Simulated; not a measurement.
input.yaml

```yaml
crystal:
  lattice:
    - [5.7107831915, 0.0, 0.0]
    - [0.0, 5.7107831915, 0.0]
    - [0.0, 0.0, 5.7107831915]
  atoms:
    - { symbol: Zr, position: [0.0, 0.0, 0.0] }
    - { symbol: Zr, position: [0.5, 0.5, 0.5] }
    - { symbol: Zr, position: [0.25, 0.0, 0.5] }
    - { symbol: Zr, position: [0.75, 0.0, 0.5] }
    - { symbol: Zr, position: [0.5, 0.25, 0.0] }
    - { symbol: Zr, position: [0.5, 0.75, 0.0] }
    - { symbol: Zr, position: [0.0, 0.5, 0.25] }
    - { symbol: Zr, position: [0.0, 0.5, 0.75] }
hamiltonian:
  xc: revpbe
  pseudopotentials:
    kind: paw
    paw:
      Zr: "pseudopotentials/Zr.paw"
basis:
  ecutwfc: 420
  fft_grid_basis: typed
kpoints:
  mp_grid: { grid: [5, 5, 5], shift: [0, 0, 0] }
magnetization:
  spin_polarized: false
scf:
  occupations: { method: fermi_dirac, width: 0.1 }
relax:
  max_steps: 60
  f_tol: 0.01
  cell: {}
```

and its output:

```
Engine: dft, aarch64-unknown-linux-gnu
Pseudopotentials: kind: paw
Pseudopotential: Zr, paw, valence charge 12, recommended cutoff 420 eV (normal) 
Functional definition: revPBE
  parameter kappa = 1.245
  parameter beta = 0.06672455060314922
  exchange = pbe_x(kappa = kappa, mu = beta*pi^2/3)
  correlation = pbe_c(beta = beta)
Crystal: 8 atoms, lattice volume = 186.246 Å³
Basis set: ecut = 420 eV, 3743 PW (Γ), exchange–correlation on 80×80×80 points (8 copies of the dense FFT grid, shifted against one another)
Bands: 58, of which v1, the nominal top of the filled ones, is band 48 counted from 1 (47 counted from 0)
Symmetry: 48 space group operations
Space group: Pm-3n (ITA 223), of the structure as read, at distance tolerance 5.7e-5 Å
k-points: 10 of 125
Non-local potential: Zr, projectors of the file, l = 0: 3, l = 1: 2, l = 2: 2, l = 3: 2
PAW form: soft (Blöchl's): semilocal exchange-correlation on the pseudo side does not see the compensation charge
PAW frozen core: Zr, regenerated for the run's functional, and the local potential with it (the file was generated under x = pbe(κ = 0.804, μ = 0.2195149727645171), c = pbe(β = 0.06672455060314922))
PAW one-centre angular grid: Zr, 590 points (default); XC on 64 Gauss nodes
Initial density: superposition of atomic densities (neutral atoms: chi_scale 0, normalization atom), corrected by the library's trained network
Initial wavefunctions: pseudopotential atomic-orbital guess
Functional: x = revpbe(κ = 1.245, μ = 0.2195149727645171), c = pbe(β = 0.06672455060314922)
SCF iter   1: F=—  HF=-33508.709342 eV  |F-HF|=—  |Δ(HF+E_count)|=         —  Δρ=4.38e-3  dr2=5.51e-2  ethr=1.77e-3  ⟨swp⟩=5.4  Hψ=2274  notcnv=0
SCF iter   2: F=—  HF=-33508.702446 eV  |F-HF|=—  |Δ(HF+E_count)|=   6.90e-3  Δρ=2.19e-3  dr2=9.13e-3  ethr=5.74e-5  ⟨swp⟩=2.0  Hψ=746  notcnv=0
SCF iter   3: F=—  HF=-33508.701134 eV  |F-HF|=—  |Δ(HF+E_count)|=   1.31e-3  Δρ=8.81e-4  dr2=1.85e-3  ethr=9.51e-6  ⟨swp⟩=2.0  Hψ=715  notcnv=0
SCF iter   4: F=—  HF=-33508.700912 eV  |F-HF|=—  |Δ(HF+E_count)|=   2.22e-4  Δρ=1.81e-4  dr2=5.12e-5  ethr=1.92e-6  ⟨swp⟩=2.0  Hψ=744  notcnv=0
SCF iter   5: F=—  HF=-33508.700799 eV  |F-HF|=—  |Δ(HF+E_count)|=   1.13e-4  Δρ=3.50e-5  dr2=1.09e-6  ethr=5.33e-8  ⟨swp⟩=2.6  Hψ=1076  notcnv=0
SCF iter   6: F=-33508.700799 eV  HF=-33508.700799 eV  |F-HF|=1.31e-8  |Δ(HF+E_count)|=   3.45e-7  Δρ=5.64e-6  dr2=6.37e-8  ethr=1.04e-10  ⟨swp⟩=4.0  Hψ=2123  notcnv=0
SCF 1 converged in 6 iterations: F = -33508.700799 eV  dr2 = 6.37e-8
relax step   1: F+E_penalty+E_count = -33508.70079927 eV  Δ(F+E_penalty+E_count) = +0.000e0 eV  max|allowed force component| = 1.120e-17 eV/Å  Δτ_max = 0.0000 Å  P = +0.909 GPa  Ω = 186.246 Å³  (6 SCF iters, dr2 threshold 1.00e-7 eV, accepted)
...
SCF iter   2: F=—  HF=-33508.706552 eV  |F-HF|=—  |Δ(HF+E_count)|=   9.24e-5  Δρ=1.10e-5  dr2=9.60e-9  ethr=3.99e-11  ⟨swp⟩=2.2  Hψ=1111  notcnv=0
SCF iter   3: F=-33508.706553 eV  HF=-33508.706553 eV  |F-HF|=2.47e-10  |Δ(HF+E_count)|=   6.33e-7  Δρ=3.82e-7  dr2=5.29e-11  ethr=1.00e-12  ⟨swp⟩=3.0  Hψ=2427  notcnv=0
SCF 4 converged in 3 iterations: F = -33508.706553 eV  dr2 = 5.29e-11
relax step   4: F+E_penalty+E_count = -33508.70655256 eV  Δ(F+E_penalty+E_count) = -1.961e-4 eV  max|allowed force component| = 1.460e-17 eV/Å  Δτ_max = 0.0000 Å  P = -0.013 GPa  Ω = 188.331 Å³  stress off target by 1.27e-2 GPa  SCF on the basis re-selected at this cell (its energy is not comparable with the rows above)  (3 SCF iters)
basis re-selected at this cell: Δ(F+E_penalty+E_count) = -1.961e-4 eV, ΔP = +0.001 GPa vs the last step (what re-selecting the basis moved, of the pressure what is left beyond the Pulay correction that the steps carried, after the strain that the cell walked since its last selection, with what the two solves' SCF thresholds leave and, on support functions, any second-order correction that the steps lacked; it is no measure of the basis error at this ecutwfc). This SCF's stress stands 1.27e-2 GPa from its target on what of the cell is left free (relax.cell.stress_tol is 5.00e-2 GPa) and its largest allowed force component is 1.46e-17 eV/Å (relax.f_tol is 1.00e-2 eV/Å): within both
SCF converged after 3 iterations
Free energy (F): -33508.706553 eV
Harris-Foulkes:  -33508.706553 eV  (|F-HF|=2.47e-10)
Internal energy: -33508.181268 eV  (E = F + TS)
E sigma→0 (E₀):  -33508.443910 eV
Entropy (-TS):   -0.525284 eV (-65.661 meV/atom)
Fermi energy:    13.507161 eV
--- Per-component energies (eV) ---
  E_band       = -783.538459
  E_kinetic    = 2662.188710
  E_local      = -5095.861332  (includes V_loc(G=0)·N_el)
  E_nonlocal   = 642.344626
  E_hartree    = 1586.435711
  E_xc         = -1292.341725
  E_vxc        = -1524.081137  (∫ρ·V_xc dr)
  E_paw        = -23670.817003  (= ΣΔE_a)
  E_vpaw       = -641.000588  (= ΣTr[D̂ρ^β])
  E_aug_tail   = 0.000199  (compensation charges beyond the density's cutoff)
  E_ewald      = -8339.683404
  E_core_change = -0.447050  (= ΣΔE_core)
  E_smearing   = -0.525284  (= −TS)
  E_closure    = 0.000000  (closes the sum)
  Σ components = -33508.706553   (vs F -33508.706553, Δ=0.00e0)
--- Forces (eV/Å), atoms counted from 1 ---
  atom   1  Zr     0.00000000     0.00000000    -0.00000000
  atom   2  Zr     0.00000000    -0.00000000     0.00000000
  atom   3  Zr    -0.00000000    -0.00000000     0.00000000
  atom   4  Zr    -0.00000000     0.00000000    -0.00000000
  atom   5  Zr    -0.00000000    -0.00000000     0.00000000
  atom   6  Zr     0.00000000     0.00000000    -0.00000000
  atom   7  Zr     0.00000000    -0.00000000    -0.00000000
  atom   8  Zr    -0.00000000     0.00000000    -0.00000000
  max |Σ_I F_I| component: 1.50e-17 eV/Å
--- Stress (GPa, compression-positive) ---
       -0.012714      -0.000000      -0.000000
       -0.000000      -0.012714       0.000000
       -0.000000       0.000000      -0.012714
  P = ⅓ Tr σ = -0.0127 GPa (-0.127 kbar)
--- Relaxed structure (3 steps of the walk, 2 accepted, 1 SCFs on fresh bases) ---
  F+E_penalty+E_count = -33508.70655256 eV   max|allowed force component| = 1.460e-17 eV/Å   (the final SCF, on the basis selected at the relaxed cell)
  cell:  # Å, volume = 188.3312 Å³
    - [5.73201627058124, 8.024708101613482e-36, 0.0]
    - [1.364200377274292e-34, 5.73201627058124, 1.6049416203226965e-35]
    - [-1.2839532962581572e-34, 1.6049416203226965e-35, 5.73201627058124]
  atoms:
    - { symbol: Zr, position: [-1.0319328916029995e-36, -3.8011357842291345e-36, -2.1956018970276512e-38] }
    - { symbol: Zr, position: [0.5, 0.5, 0.5] }
    - { symbol: Zr, position: [0.25, 5.661908391960073e-36, 0.5] }
    - { symbol: Zr, position: [0.7500000000000002, 1.0950564461425448e-36, 0.5] }
    - { symbol: Zr, position: [0.5, 0.25, -2.195601897027653e-38] }
    - { symbol: Zr, position: [0.5, 0.7500000000000002, -2.1956018970276948e-38] }
    - { symbol: Zr, position: [-2.2614699539384856e-36, 0.5, 0.25] }
    - { symbol: Zr, position: [-2.261469953938483e-36, 0.5, 0.7500000000000002] }
```

Launched by

```sh
dft run input.yaml --threads 4 --pin off --max-ram 8192MiB --backend cpu --events-out ev --progress --plain --runs-dir out
```

On 4 threads of Arm Neoverse V2 (shared host) this took about 5.7 s of wall time and 22 s of CPU time, with 0.62 GiB at the peak.
